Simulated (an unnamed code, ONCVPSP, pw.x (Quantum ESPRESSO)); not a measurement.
**From atom to crystal: ONCV potential for boron**

B, optimised norm-conserving Vanderbilt (ONCV), made with ONCVPSP 4.0.1.1 (patched build) (PBEsol, scalar-relativistic). Core [He], reference 2s2 2p1. Waves: 2s: rc 1.12 bohr, ncon 4, nbas 8, qcut 5.2 1/bohr, 1 projector; 2p: rc 2.40 bohr, ncon 3, nbas 6, qcut 5.2 1/bohr, 2 projectors, debl 0.9 Ha; d scattering state at 0.35 Ha: rc 2.36 bohr, ncon 4, nbas 9, qcut 3.1 1/bohr, 2 projectors, debl 3.6 Ha. Local part: polynomial inside 0.80 bohr (lpopt 5, dvloc0 0 Ha). Core correction: Teter function, fcfact 3.25, rcfact 1.3.

Crystal test: sc B in pw.x 7.5, no spin, 17³ k-points, Fermi–Dirac smearing 0.01 Ry, cutoffs 60/240 Ry. The reference is all-electron LAPW (unnamed code) with the same functional, mesh and smearing; V0 and B0 come from Birch–Murnaghan fits to the pressures at five volumes. Errors are pseudo minus all-electron; Δ is the rms difference of the E(V) curves that follow from these fits, minima aligned, over ±6 % about the mean V0. Mesh and smearing are coarse, so the numbers serve the comparison and aren't converged zero-temperature values; the lattice is a test structure that the element need not adopt.

All-electron: a0 = 1.878 Å (V0 = 6.62 Å³/atom), B0 = 241.4 GPa.

Question: How far does the potential miss the all-electron equation of state?

Answer: converged, but broken (pressure over 100 GPa off). The pressure does not cross zero within the volumes sampled, so no fit is given. The largest radius (2.40 bohr) exceeds half the bond length (1.78 bohr), so the spheres overlap, which is one possible source of error among others. The pseudo pressure rises with volume over the whole range, a mechanical instability. Note: ghosts flagged at negative energy: p at -142.6 eV; no localised positive-energy state flagged. A true bound ghost makes a file unfit for plane-wave use. A pressure error of this size marks a broken potential; the numbers have no physical meaning.

```
V (Å³/atom)  P all-electron (GPa)  P pseudo (GPa)
      6.318                 12.42        -4921.83
      6.485                  5.34        -4806.71
      6.651                 -0.97        -4637.06
      6.817                 -6.59        -4468.86
      6.984                -11.59        -4280.33
```

Question: At the middle volume, how do free energy and pressure move when the wave cutoff is lowered (ecutrho kept at four times it)?

Answer:

```tsv
cutoff (Ry)	shift of F (meV/atom)	shift of P (GPa)
27	+281294.0	+4616.19
36	+225555.9	-5904.77
48	+74496.6	-1860.42
```

Input at the middle volume:

```
&control
  calculation='scf', prefix='x', pseudo_dir='./', outdir='./tmp', tstress=.true., disk_io='none'
/
&system
  ibrav=0, nat=1, ntyp=1, ecutwfc=60, ecutrho=240, nbnd=8,
  occupations='smearing', smearing='fd', degauss=0.01
/
&electrons
  conv_thr=1e-09, mixing_beta=0.4, electron_maxstep=70
/
ATOMIC_SPECIES
B 1.0 B.UPF
CELL_PARAMETERS angstrom
  1.88059661 0.00000000 0.00000000
  0.00000000 1.88059661 0.00000000
  0.00000000 0.00000000 1.88059661
ATOMIC_POSITIONS crystal
B 0.0000 0.0000 0.0000
K_POINTS automatic
17 17 17 0 0 0
```

```bash
pw.x < B.scf.in > B.scf.out
```

Lines of the output:

```
Message from routine setup:
     using ibrav=0 with symmetry is DISCOURAGED, use correct ibrav instead
     lattice parameter (alat)  =       3.5538  a.u.
     unit-cell volume          =      44.8832 (a.u.)^3
     number of electrons       =         3.00
     number of Kohn-Sham states=            8
     kinetic-energy cutoff     =      60.0000  Ry
     charge density cutoff     =     240.0000  Ry
     scf convergence threshold =      1.0E-09
     Exchange-correlation= PBESOL
     number of k points=   165  Fermi-Dirac smearing, width (Ry)=  0.0100
     iteration #  1     ecut=    60.00 Ry     beta= 0.40
     total energy              =     -27.70585379 Ry
     estimated scf accuracy    <       6.14601392 Ry
     iteration #  2     ecut=    60.00 Ry     beta= 0.40
     total energy              =     -26.27860539 Ry
     estimated scf accuracy    <       2.05197840 Ry
     iteration #  3     ecut=    60.00 Ry     beta= 0.40
     negative rho (up, down):  1.128E-02 0.000E+00
     total energy              =     -26.55413397 Ry
     estimated scf accuracy    <       0.00763235 Ry
     iteration #  4     ecut=    60.00 Ry     beta= 0.40
     total energy              =     -26.40947412 Ry
     estimated scf accuracy    <       0.31913830 Ry
     iteration #  5     ecut=    60.00 Ry     beta= 0.40
     total energy              =     -26.42427662 Ry
     estimated scf accuracy    <       0.00003420 Ry
     iteration #  6     ecut=    60.00 Ry     beta= 0.40
     total energy              =     -26.42426100 Ry
     estimated scf accuracy    <       0.00003113 Ry
     iteration #  7     ecut=    60.00 Ry     beta= 0.40
     total energy              =     -26.42426259 Ry
     estimated scf accuracy    <       0.00000151 Ry
     iteration #  8     ecut=    60.00 Ry     beta= 0.40
     total energy              =     -26.42426240 Ry
     estimated scf accuracy    <       0.00000045 Ry
     iteration #  9     ecut=    60.00 Ry     beta= 0.40
     total energy              =     -26.42426241 Ry
     estimated scf accuracy    <          5.2E-09 Ry
     iteration # 10     ecut=    60.00 Ry     beta= 0.40
     the Fermi energy is   -65.7270 ev
!    total energy              =     -26.42426241 Ry
     estimated scf accuracy    <          6.8E-11 Ry
     smearing contrib. (-TS)   =      -0.00557636 Ry
     The total energy is F=E-TS. E is the sum of the following terms:
     one-electron contribution =     -19.59869990 Ry
     hartree contribution      =       5.67790422 Ry
     xc contribution           =      -5.31245866 Ry
     ewald contribution        =      -7.18543170 Ry
     convergence has been achieved in  10 iterations
          total   stress  (Ry/bohr**3)                   (kbar)     P=   -46370.59
     Message from routine punch:
     Nothing written, as per user request (disk_io='none')
```

The run at the middle volume (165 k-points, 10 iterations) took about 6.7 s on one core of a shared host (Neoverse-V1, 64 threads, 495 GiB, load 15).
